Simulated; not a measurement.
# Cu2Te: one crystal by all-electron and frozen-core methods

The same cell of Cu2Te is computed with LAPW, all electrons, PAW on the default files and all-electron PAW on datasets made for the crystal, to set the results side by side.

Computed with an electronic-structure code (DFT PBE, scalar-relativistic, unless a step's input says otherwise).

1 further run of the same task is left out (set aside as unsound or not needed).

## (1) The system as given

The structure is cubic, space group Fm-3m (No. 225). The conventional cell has a = 6.175 Å, b = 6.175 Å, c = 6.175 Å, α = 90.00°, β = 90.00°, γ = 90.00°. Te (site symmetry m-3m) is surrounded by 8 Cu at 2.67 Å. Cu (site symmetry -43m) is surrounded by 4 Te at 2.67 Å.

As a file:

```
Te Cu
1.0
     0.00000    3.08742    3.08742
     3.08742    0.00000    3.08742
     3.08742    3.08742    0.00000
Te Cu
1 2
Direct
  0.00000 0.00000 0.00000
  0.25000 0.25000 0.25000
  0.75000 0.75000 0.75000
```

The structure (fluorite type) was typed from a prototype and relaxed by PAW; whether it is the ground state wasn't tested.

Atoms are numbered in the order of the input: Te1, Cu2, Cu3.

## (2) LAPW, all electrons

input.yaml

```yaml
crystal:
  lattice:
    - [0.0, 3.0874236103, 3.0874236103]
    - [3.0874236103, 0.0, 3.0874236103]
    - [3.0874236103, 3.0874236103, 0.0]
  atoms:
    - { symbol: Te, position: [0.0, 0.0, 0.0] }
    - { symbol: Cu, position: [0.25, 0.25, 0.25] }
    - { symbol: Cu, position: [0.75, 0.75, 0.75] }
kpoints:
  mp_grid: { grid: [9, 9, 9] }
  band_path:
    path:
      - [0.0, 0.0, 0.0]
      - [0.5, 0.0, 0.5]
      - [0.625, 0.25, 0.625]
      - [0.375, 0.375, 0.75]
      - [0.0, 0.0, 0.0]
      - [0.5, 0.5, 0.5]
      - [0.5, 0.25, 0.75]
      - [0.5, 0.0, 0.5]
    npoints: 8
scf:
  occupations: { method: fermi_dirac, width: 0.08 }
hamiltonian:
  xc: pbe
  pseudopotentials: { kind: all_electron, lapw: { basis_error: 0.001 } }
output:
  forces: true
  stress: true
  eigenvalues: true
  fatbands: true
  populations: true
  dos: { projected: true, de: 0.2, e_range: [-14, 8] }
```

Standard output:

```text
Te: projections on atomic orbitals take those of the free atom 1s2 2s2 2p6 3s2 3p6 3d10 4s2 4p6 4d10 5s2 5p4, of charge +0.00 (hamiltonian.pseudopotentials.projection_atoms)
Cu: projections on atomic orbitals take those of the free atom 1s2 2s2 2p6 3s2 3p6 3d10 4s1, of charge +0.00 (hamiltonian.pseudopotentials.projection_atoms)
LAPW: plane waves up to 8.457 Å⁻¹, error target 1.0e-3 eV per atom; small_component_spin mean_spin; Cu in spheres of 1.321 Å, 19 of its electrons in bands, Dirac shells []; Te in spheres of 1.353 Å, 24 of its electrons in bands, Dirac shells []
Engine: dft
Pseudopotentials: kind: all_electron
Pseudopotential: Te, LAPW, valence charge 24, Koelling and Harmon's equation, gaussian nucleus
Pseudopotential: Cu, LAPW, valence charge 19, Koelling and Harmon's equation, gaussian nucleus
Functional definition: PBE
  parameter kappa = 0.804
  parameter beta = 0.06672455060314922
  exchange = pbe_x(kappa = kappa, mu = beta*pi^2/3)
  correlation = pbe_c(beta = beta)
Crystal: 3 atoms, lattice volume = 58.860 Å³
Basis set: ecut = 272.476314504546 eV, 609 PW (Γ), exchange–correlation at level 2
Bands: 38, of which v1, the nominal top of the filled ones, is band 31 counted from 1 (30 counted from 0)
Symmetry: 48 space group operations
Space group: Fm-3m (ITA 225), of the structure as read, at distance tolerance 3.9e-5 Å
k-points: 35 of 729
Non-local potential: Te, projectors of the file, none
Non-local potential: Cu, projectors of the file, none
Initial density: superposition of atomic densities (chi_scale 0.1, normalization cell, long waves kept (reshape's long-wave potential 0.00 eV rms))
Initial wavefunctions: plane waves of lowest kinetic energy (no species holds an atomic orbital)
Functional: x = pbe(κ = 0.804, μ = 0.2195149727645171), c = pbe(β = 0.06672455060314922)
iter 1 solved again at ethr=9.55e-4 eV; its pass at ethr=1.00e-1 eV (dr2=5.92e-1 eV) is discarded
SCF iter   1: F=—  HF=-274953.575381 eV  |F-HF|=—  |Δ(HF+E_count)|=         —  Δρ=2.90e-2  dr2=5.94e-1  ethr=9.55e-4  ⟨swp⟩=2.1  Hψ=8710  notcnv=0
preconditioner: auto → Kerker (q_TF=auto, 2.752 Å⁻¹)  [metal: Δε(μ)=0.185 eV  Ē_g=8.489 eV  σ=0.080 eV  W_gap=0.48  n_scr=14 (ndim 8)  ℏωp=25.6 eV  f_vac=0.092  D(μ)=0.53/eV (n_scr^D=0)]
SCF iter   2: F=—  HF=-274955.271705 eV  |F-HF|=—  |Δ(HF+E_count)|=    1.70e0  Δρ=1.72e-2  dr2=2.21e-1  ethr=9.55e-4  ⟨swp⟩=3.0  Hψ=4529  notcnv=0
preconditioner: auto → none  [insulator: Δε(μ)=0.456 eV  Ē_g=10.792 eV  σ=0.080 eV  W_gap=0.88  n_scr=14 (ndim 8)  ℏωp=25.6 eV  f_vac=0.088  D(μ)=0.03/eV (n_scr^D=0)  ε∞_Penn≈6.6]
SCF iter   3: F=—  HF=-274952.932788 eV  |F-HF|=—  |Δ(HF+E_count)|=    2.34e0  Δρ=7.24e-3  dr2=4.08e-2  ethr=3.56e-4  ⟨swp⟩=3.0  Hψ=4311  notcnv=0
SCF iter   4: F=—  HF=-274952.616670 eV  |F-HF|=—  |Δ(HF+E_count)|=   3.16e-1  Δρ=4.74e-3  dr2=1.32e-2  ethr=6.57e-5  ⟨swp⟩=3.0  Hψ=4424  notcnv=0
iter 5 solved again at ethr=3.66e-7 eV; its pass at ethr=2.13e-5 eV (dr2=2.27e-4 eV) is discarded
SCF iter   5: F=—  HF=-274952.593327 eV  |F-HF|=—  |Δ(HF+E_count)|=   2.33e-2  Δρ=7.22e-4  dr2=2.26e-4  ethr=3.66e-7  ⟨swp⟩=2.0  Hψ=6506  notcnv=0
SCF iter   6: F=—  HF=-274952.593101 eV  |F-HF|=—  |Δ(HF+E_count)|=   2.26e-4  Δρ=6.79e-5  dr2=4.33e-6  ethr=3.64e-7  ⟨swp⟩=3.0  Hψ=3902  notcnv=0
SCF iter   7: F=—  HF=-274952.593092 eV  |F-HF|=—  |Δ(HF+E_count)|=   8.90e-6  Δρ=3.66e-5  dr2=1.43e-6  ethr=6.98e-9  ⟨swp⟩=3.0  Hψ=3893  notcnv=0
SCF iter   8: F=—  HF=-274952.593091 eV  |F-HF|=—  |Δ(HF+E_count)|=   1.24e-6  Δρ=1.17e-5  dr2=1.38e-7  ethr=2.31e-9  ⟨swp⟩=2.9  Hψ=3842  notcnv=0
SCF iter   9: F=-274952.593091 eV  HF=-274952.593091 eV  |F-HF|=2.03e-8  |Δ(HF+E_count)|=   1.78e-7  Δρ=1.73e-6  dr2=2.92e-9  ethr=2.23e-10  ⟨swp⟩=3.0  Hψ=3864  notcnv=0
SCF 1 converged in 9 iterations: F = -274952.593091 eV  dr2 = 2.92e-9
NSCF: frozen V_eff on 57 k-points
SCF converged after 9 iterations
Free energy (F): -274952.593091 eV
Harris-Foulkes:  -274952.593091 eV  (|F-HF|=2.03e-8)
Internal energy: -274952.586948 eV  (E = F + TS)
E sigma→0 (E₀):  -274952.590019 eV
Entropy (-TS):   -0.006143 eV (-2.048 meV/atom)
Fermi energy:    13.507862 eV
--- Per-component energies (eV) ---
  E_band       = -1927.880578
  E_kinetic    = 286870.062917
  E_xc         = -8474.201778
  E_electrostatic = -553348.448087  (all electrons and nuclei)
  E_smearing   = -0.006143  (= −TS)
  E_closure    = 0.000000  (closes the sum)
  E_atoms      = -274942.300701  (free atoms, spherical and without spin; not in F)
  Σ components = -274952.593091   (vs F -274952.593091, Δ=0.00e0)
  Basis errors (estimates in eV, not in F): energy 3.5e-4 per atom: plane waves 3.2e-4 (1.8e-4 summed), levels above the bands 1.3e-42, relativity 2.0e-8, radial functions 2.8e-5, core shells 1.4e-8; eigenvalues (radial functions only) 9.6e-7; not estimated: angular momenta, meshes, grids; target (lapw.basis_error) 1.0e-3; muffin-tin radii Cu 1.321 Å, Te 1.353 Å
--- Forces (eV/Å), atoms counted from 1 ---
  atom   1  Te    -0.00000000     0.00000000    -0.00000000
  atom   2  Cu     0.00000000    -0.00000000    -0.00000000
  atom   3  Cu    -0.00000000     0.00000000    -0.00000000
  max |Σ_I F_I| component: 6.94e-18 eV/Å
--- Stress (GPa, compression-positive) ---
       -0.021688       0.000000      -0.000000
        0.000000      -0.021688       0.000000
       -0.000000       0.000000      -0.021688
  P = ⅓ Tr σ = -0.0217 GPa (-0.217 kbar)
--- Band table (eV; the first three rows and the last of 35) ---
  k-point 0: bands = ["-146.9212", "-99.1947", "-99.1940", "-96.9615", "-96.9615", "-96.9615", "-56.6003", "-56.6003", "-56.6003", "-56.5958", "-56.5958", "-56.5958", "-24.3025", "-24.3025", "-24.3025", "-24.2891", "-24.2891", "0.0032", "8.6742", "8.6742", "8.6742", "9.9104", "9.9104", "10.7987", "10.7987", "10.7987", "11.1077", "11.1077", "13.3032", "13.5766", "13.5766", "13.5766", "15.8160", "15.8160", "15.8160", "17.7071", "21.1649", "21.1649"]
  k-point 1: bands = ["-146.9212", "-99.1947", "-99.1940", "-96.9615", "-96.9615", "-96.9615", "-56.6001", "-56.6001", "-56.6001", "-56.5959", "-56.5959", "-56.5959", "-24.3025", "-24.3024", "-24.3024", "-24.2890", "-24.2890", "0.0896", "8.4626", "8.6921", "8.6921", "9.9367", "9.9367", "10.7573", "10.7744", "10.7744", "11.0551", "11.0551", "12.4258", "13.3904", "13.3904", "14.0338", "15.8587", "16.1309", "16.1309", "18.6351", "20.4728", "20.4728"]
  k-point 2: bands = ["-146.9212", "-99.1946", "-99.1941", "-96.9615", "-96.9615", "-96.9615", "-56.5997", "-56.5997", "-56.5997", "-56.5963", "-56.5963", "-56.5963", "-24.3025", "-24.3021", "-24.3021", "-24.2890", "-24.2890", "0.3265", "7.8892", "8.7383", "8.7383", "10.0164", "10.0164", "10.6481", "10.7015", "10.7015", "10.9152", "10.9152", "11.5292", "13.0767", "13.0767", "13.8458", "16.6639", "16.6639", "16.9291", "19.2874", "20.0934", "20.0934"]
  k-point 34: bands = ["-146.9212", "-99.1944", "-99.1943", "-96.9616", "-96.9615", "-96.9615", "-56.6008", "-56.6007", "-56.5985", "-56.5976", "-56.5953", "-56.5952", "-24.3024", "-24.3020", "-24.3010", "-24.2891", "-24.2885", "1.2119", "7.1910", "7.6022", "8.8207", "10.1179", "10.1685", "10.1806", "10.5189", "10.5527", "10.6374", "10.7147", "10.7971", "11.3028", "11.3600", "16.2889", "16.7709", "16.9842", "18.5422", "21.6849", "22.2127", "24.0035"]
--- Löwdin populations: 3 sites ---
  site symbol       q [e]
     0     Te     52.5977
     1     Cu     28.5433
     2     Cu     28.5433
  spilling = 0.002871 (of n_electrons = 110.000000)
```

It took 43 s on 1 thread, shared host.

Read from it: pressure -0.02 GPa; no gap.

Levels at the path's labelled points, in eV from the Fermi level:

```csv
point,band 28,band 29,band 30,band 31,band 32,band 33,band 34
Γ,-2.40,-0.20,0.07,0.07,0.07,2.31,2.31
X,-2.53,-2.53,-2.42,-2.24,0.22,1.27,7.62
U,-2.77,-2.76,-2.21,-1.88,0.88,3.35,5.42
K,-2.77,-2.76,-2.21,-1.88,0.88,3.35,5.42
Γ,-2.40,-0.20,0.07,0.07,0.07,2.31,2.31
L,-2.99,-2.89,-0.78,-0.78,-0.01,3.30,3.30
W,-2.80,-2.74,-2.21,-2.21,3.28,3.28,3.83
X,-2.53,-2.53,-2.42,-2.24,0.22,1.27,7.62
```

States per cell in windows of 1 eV (zero at the Fermi level; grid of 0.20 eV, so sharp peaks spill over the borders):

```csv
from,to,total,Cu 3d,Te 5p,Cu 4s
-10,-9,0.00,0.00,0.00,0.00
-9,-8,0.00,0.00,0.00,0.00
-8,-7,0.00,0.00,0.00,0.00
-7,-6,1.64,0.17,0.99,0.43
-6,-5,1.37,0.31,0.80,0.22
-5,-4,3.00,1.26,1.65,0.05
-4,-3,5.41,5.24,0.05,0.04
-3,-2,11.03,10.57,0.21,0.12
-2,-1,2.73,1.75,0.69,0.15
-1,0,0.82,0.36,0.40,0.02
0,1,0.39,0.03,0.04,0.24
1,2,1.60,0.09,0.22,0.80
2,3,1.09,0.03,0.13,0.32
3,4,1.86,0.04,0.17,0.31
4,5,1.37,0.02,0.13,0.20
```

## (3) PAW on the default files

input.yaml, as its differences from that of step 2:

```diff
@@ -26,3 +26,3 @@
   xc: pbe
-  pseudopotentials: { kind: all_electron, lapw: { basis_error: 0.001 } }
+  pseudopotentials: { kind: paw }
 output:
@@ -31,4 +31,5 @@
   eigenvalues: true
-  fatbands: true
+  efg: { contact_densities: true }
   populations: true
+  bader: true
   dos: { projected: true, de: 0.2, e_range: [-14, 8] }
```

Standard output:

```text
Te: output.efg is read without spin–orbit coupling, which moves field gradients at and beside such atoms by some per cent and up to a factor of two; PAW files take it under magnetization.noncollinear and magnetization.spin_orbit
[... 1 set-up line as earlier in the session ...]
Pseudopotentials: kind: paw
Pseudopotential: Te, paw, valence charge 16, recommended cutoff 420 eV (normal)
Pseudopotential: Cu, paw, valence charge 19, recommended cutoff 420 eV (normal)
[... 5 set-up lines as earlier in the session ...]
Crystal: 3 atoms, lattice volume = 58.860 Å³
Basis set: ecut = 420 eV, 1139 PW (Γ), exchange–correlation on 60×60×60 points (8 copies of the dense FFT grid, shifted against one another)
Bands: 33, of which v1, the nominal top of the filled ones, is band 27 counted from 1 (26 counted from 0)
[... 2 set-up lines as earlier in the session ...]
k-points: 35 of 729
Non-local potential: Te, projectors of the file, l = 0: 2, l = 1: 2, l = 2: 2, l = 3: 2
Non-local potential: Cu, projectors of the file, l = 0: 3, l = 1: 2, l = 2: 3, l = 3: 1
PAW form: soft (Blöchl's): semilocal exchange-correlation on the pseudo side does not see the compensation charge
PAW one-centre angular grid: Te, 590 points (default); XC on 64 Gauss nodes
PAW one-centre angular grid: Cu, 590 points (default); XC on 64 Gauss nodes
Initial density: superposition of atomic densities (neutral atoms: chi_scale 0, normalization atom), corrected by the library's trained network
Initial wavefunctions: pseudopotential atomic-orbital guess
[... 1 set-up line as earlier in the session ...]
SCF iter   1: F=—  HF=-20229.949703 eV  |F-HF|=—  |Δ(HF+E_count)|=         —  Δρ=1.42e-3  dr2=1.23e-3  ethr=1.77e-3  ⟨swp⟩=5.5  Hψ=4464  notcnv=0
preconditioner: auto → Kerker (q_TF=auto, 2.689 Å⁻¹)  [metal: Δε(μ)=0.118 eV  Ē_g=8.688 eV  σ=0.080 eV  W_gap=0.31  n_scr=14 (ndim 8)  ℏωp=25.6 eV  f_vac=0.086  D(μ)=0.29/eV (n_scr^D=0)]
SCF iter   2: F=—  HF=-20229.949130 eV  |F-HF|=—  |Δ(HF+E_count)|=   5.72e-4  Δρ=1.31e-3  dr2=8.21e-4  ethr=2.27e-6  ⟨swp⟩=2.7  Hψ=2519  notcnv=0  defer=4
SCF iter   3: F=—  HF=-20229.949171 eV  |F-HF|=—  |Δ(HF+E_count)|=   4.01e-5  Δρ=5.92e-4  dr2=3.61e-4  ethr=1.52e-6  ⟨swp⟩=2.0  Hψ=1513  notcnv=0  defer=4
SCF iter   4: F=—  HF=-20229.949419 eV  |F-HF|=—  |Δ(HF+E_count)|=   2.49e-4  Δρ=3.16e-4  dr2=1.39e-4  ethr=6.68e-7  ⟨swp⟩=2.0  Hψ=1443  notcnv=0  defer=4
SCF iter   5: F=—  HF=-20229.949549 eV  |F-HF|=—  |Δ(HF+E_count)|=   1.30e-4  Δρ=2.10e-4  dr2=2.93e-5  ethr=2.58e-7  ⟨swp⟩=2.0  Hψ=1608  notcnv=0  defer=4
SCF iter   6: F=—  HF=-20229.949582 eV  |F-HF|=—  |Δ(HF+E_count)|=   3.31e-5  Δρ=6.90e-5  dr2=2.60e-6  ethr=5.42e-8  ⟨swp⟩=2.0  Hψ=1607  notcnv=0  defer=4
SCF iter   7: F=—  HF=-20229.949585 eV  |F-HF|=—  |Δ(HF+E_count)|=   2.16e-6  Δρ=3.56e-5  dr2=5.24e-7  ethr=4.81e-9  ⟨swp⟩=2.0  Hψ=1623  notcnv=0  defer=4
SCF iter   8: F=—  HF=-20229.949585 eV  |F-HF|=—  |Δ(HF+E_count)|=   1.73e-8  Δρ=2.02e-5  dr2=1.55e-7  ethr=9.71e-10  ⟨swp⟩=1.0  Hψ=1130  notcnv=0  defer=4
SCF iter   9: F=-20229.949585 eV  HF=-20229.949585 eV  |F-HF|=6.98e-9  |Δ(HF+E_count)|=   2.79e-8  Δρ=4.29e-6  dr2=7.09e-9  ethr=1.85e-10  ⟨swp⟩=6.8  Hψ=4346  notcnv=0
SCF 1 converged in 9 iterations: F = -20229.949585 eV  dr2 = 7.09e-9
NSCF: frozen V_eff on 57 k-points
SCF converged after 9 iterations
Free energy (F): -20229.949585 eV
Harris-Foulkes:  -20229.949585 eV  (|F-HF|=6.98e-9)
Internal energy: -20229.943435 eV  (E = F + TS)
E sigma→0 (E₀):  -20229.946510 eV
Entropy (-TS):   -0.006150 eV (-2.050 meV/atom)
Fermi energy:    12.403195 eV
--- Per-component energies (eV) ---
  E_band       = -1111.956584
  E_kinetic    = 781.724676
  E_local      = -11090.106819  (includes V_loc(G=0)·N_el)
  E_nonlocal   = 491.181684
  E_hartree    = 5178.466682
  E_xc         = -300.326334
  E_vxc        = -331.270866  (∫ρ·V_xc dr)
  E_paw        = -8008.171609  (= ΣΔE_a)
  E_vpaw       = -1320.428283  (= ΣTr[D̂ρ^β])
  E_aug_tail   = 0.000431  (compensation charges beyond the density's cutoff)
  E_ewald      = -7282.712146
  E_smearing   = -0.006150  (= −TS)
  E_closure    = -0.000000  (closes the sum)
  Σ components = -20229.949585   (vs F -20229.949585, Δ=0.00e0)
--- Forces (eV/Å), atoms counted from 1 ---
  atom   1  Te    -0.00000000     0.00000000    -0.00000000
  atom   2  Cu    -0.00000000    -0.00000000    -0.00000000
  atom   3  Cu     0.00000000    -0.00000000    -0.00000000
  max |Σ_I F_I| component: 9.25e-18 eV/Å
--- Stress (GPa, compression-positive) ---
       -0.028361       0.000000      -0.000000
       -0.000000      -0.028361       0.000000
       -0.000000       0.000000      -0.028361
  P = ⅓ Tr σ = -0.0284 GPa (-0.284 kbar)
--- PAW observables at the nuclei: V_zz in 10²¹ V/m², potentials from the cell's mean, atoms counted from 1 ---
  atom   1  Te V_zz =    +0.000000   η = 0.0000   by run symmetry: forbidden
            electrostatic potential = -8649.340800 V   contact ρ = 1468703.655225 e/Å³
  atom   2  Cu V_zz =    +0.000000   η = 0.0000   by run symmetry: forbidden
            electrostatic potential = -3758.443853 V   contact ρ = 147547.936978 e/Å³
  atom   3  Cu V_zz =    +0.000000   η = 0.0000   by run symmetry: forbidden
            electrostatic potential = -3758.443853 V   contact ρ = 147547.936978 e/Å³
--- Band table (eV; the first three rows and the last of 35) ---
  k-point 0: bands = ["-100.3004", "-100.2996", "-57.7048", "-57.7048", "-57.7048", "-57.7003", "-57.7003", "-57.7003", "-25.4077", "-25.4077", "-25.4077", "-25.3945", "-25.3945", "-1.1036", "7.5692", "7.5692", "7.5692", "8.8049", "8.8049", "9.6929", "9.6929", "9.6929", "10.0020", "10.0020", "12.1981", "12.4723", "12.4723", "12.4723", "14.7109", "14.7109", "14.7109", "16.5980", "20.0576"]
  k-point 1: bands = ["-100.3003", "-100.2997", "-57.7047", "-57.7047", "-57.7047", "-57.7004", "-57.7004", "-57.7004", "-25.4077", "-25.4076", "-25.4076", "-25.3945", "-25.3945", "-1.0172", "7.3576", "7.5870", "7.5870", "8.8312", "8.8312", "9.6514", "9.6686", "9.6686", "9.9494", "9.9494", "11.3208", "12.2859", "12.2859", "12.9286", "14.7533", "15.0258", "15.0258", "17.5259", "19.3682"]
  k-point 2: bands = ["-100.3003", "-100.2998", "-57.7043", "-57.7043", "-57.7043", "-57.7008", "-57.7008", "-57.7008", "-25.4077", "-25.4074", "-25.4074", "-25.3944", "-25.3944", "-0.7801", "6.7839", "7.6331", "7.6331", "8.9109", "8.9109", "9.5423", "9.5957", "9.5957", "9.8095", "9.8095", "10.4238", "11.9721", "11.9721", "12.7405", "15.5587", "15.5587", "15.8230", "18.1797", "18.9894"]
  k-point 34: bands = ["-100.3000", "-100.3000", "-57.7054", "-57.7053", "-57.7030", "-57.7021", "-57.6999", "-57.6998", "-25.4077", "-25.4072", "-25.4062", "-25.3946", "-25.3939", "0.1062", "6.0851", "6.4964", "7.7146", "9.0125", "9.0629", "9.0750", "9.4131", "9.4470", "9.5317", "9.6089", "9.6914", "10.1972", "10.2544", "15.1833", "15.6654", "15.8806", "17.4369", "20.5762", "21.1040"]
--- Löwdin populations: 3 sites ---
  site symbol       q [e]
     0     Te     16.5654
     1     Cu     18.5580
     2     Cu     18.5580
  spilling = 0.005900 (of n_electrons = 54.000000)
--- Bader charges: 3 sites ---
  site symbol  charge [e]  shift [e]
     0     Te     -0.4186     0.0065
     1     Cu      0.2093     0.0033
     2     Cu      0.2093     0.0033
  estimated error of the sums over rays = 2.3e-4 e
```

Wall time 30 s (1 thread, shared host).

In short: pressure -0.03 GPa; no gap.

```csv
atom,Bader charge (e),basin volume (Å³)
Te1,-0.42,27.11
Cu2,+0.21,15.88
```

## (4) All-electron PAW on datasets made for the crystal

input.yaml, as its differences from that of step 3:

```diff
@@ -26,3 +26,3 @@
   xc: pbe
-  pseudopotentials: { kind: paw }
+  pseudopotentials: { kind: all_electron, datasets: crystal }
 output:
@@ -32,4 +32 @@
   efg: { contact_densities: true }
-  populations: true
-  bader: true
-  dos: { projected: true, de: 0.2, e_range: [-14, 8] }
```

Standard output (excerpt; [...] marks lines left out):

```text
[...]
Te: output.efg is read without spin–orbit coupling, which moves field gradients at and beside such atoms by some per cent and up to a factor of two; PAW files take it under magnetization.noncollinear and magnetization.spin_orbit
[...]
[... 1 set-up line as earlier in the session ...]
Pseudopotential: Te, paw, valence charge 16, recommended cutoff 240 eV (normal), Koelling and Harmon's equation, gaussian nucleus
Pseudopotential: Cu, paw, valence charge 19, recommended cutoff 240 eV (normal), Koelling and Harmon's equation, gaussian nucleus
[... 1 set-up line as earlier in the session ...]
[...]
Crystal: 3 atoms, lattice volume = 58.860 Å³
Basis set: ecut = 240 eV, 531 PW (Γ), exchange–correlation on 48×48×48 points (8 copies of the dense FFT grid, shifted against one another)
Bands: 18, of which v1, the nominal top of the filled ones, is band 14 counted from 1 (13 counted from 0)
[... 1 set-up line as earlier in the session ...]
[...]
       -0.000000      -0.024631      -0.000000
       -0.000000      -0.000000      -0.024631
  P = ⅓ Tr σ = -0.0246 GPa (-0.246 kbar)
  It holds what live shells' own plane waves past their cutoff add
--- PAW observables at the nuclei: V_zz in 10²¹ V/m², potentials from the cell's mean, atoms counted from 1 ---
  atom   1  Te V_zz =    +0.000000   η = 0.0000   by run symmetry: forbidden
            electrostatic potential = -8649.308623 V   contact ρ = 1468544.700720 e/Å³
  atom   2  Cu V_zz =    -0.000000   η = 0.0000   by run symmetry: forbidden
            electrostatic potential = -3758.341866 V   contact ρ = 147619.652512 e/Å³
  atom   3  Cu V_zz =    -0.000000   η = 0.0000   by run symmetry: forbidden
            electrostatic potential = -3758.341866 V   contact ρ = 147619.652512 e/Å³
--- Band table (eV; the first three rows and the last of 35) ---
  k-point 0: bands = ["0.0032", "8.6741", "8.6741", "8.6741", "9.9103", "9.9103", "10.7986", "10.7986", "10.7986", "11.1075", "11.1075", "13.3032", "13.5764", "13.5764", "13.5764", "15.8160"]
[...]
```

Run time: 21 s. Hardware: 1 thread, shared host.

Result: pressure -0.02 GPa; no gap.

```csv
atom,contact density (e/Å³)
Te1,1468545
Cu2,147619.7
```

## (5) Side by side

| method | pressure (GPa) | SCF cycles, all passes |
| --- | --- | --- |
| LAPW | -0.02 | 9 |
| PAW | -0.03 | 9 |
| crystal datasets | -0.02 | 11 |

## (6) Results

| quantity | value |
| --- | --- |
| pressure | LAPW -0.02, PAW -0.03, crystal datasets -0.02 GPa |
| gap (LAPW) | none |
| Bader charges (PAW) | Te1 -0.42, Cu2 +0.21 e |

In words: The pressure is within half a GPa of zero, so the volume is close to equilibrium at this level. Bands cross the Fermi level: the crystal is a metal at this level. Within 0.3 eV of the Fermi level the largest projected share is Te 5p (49 %). The projection holds only the free atom's occupied shells (Te 5s, Te 5p, Cu 4s, Cu 3d in this range). In pressure, PAW differs from LAPW by less than 0.01 GPa. Spin-orbit coupling is left out, though the cell holds Te; in elements this heavy it can shift bands and gaps by tenths of an eV.
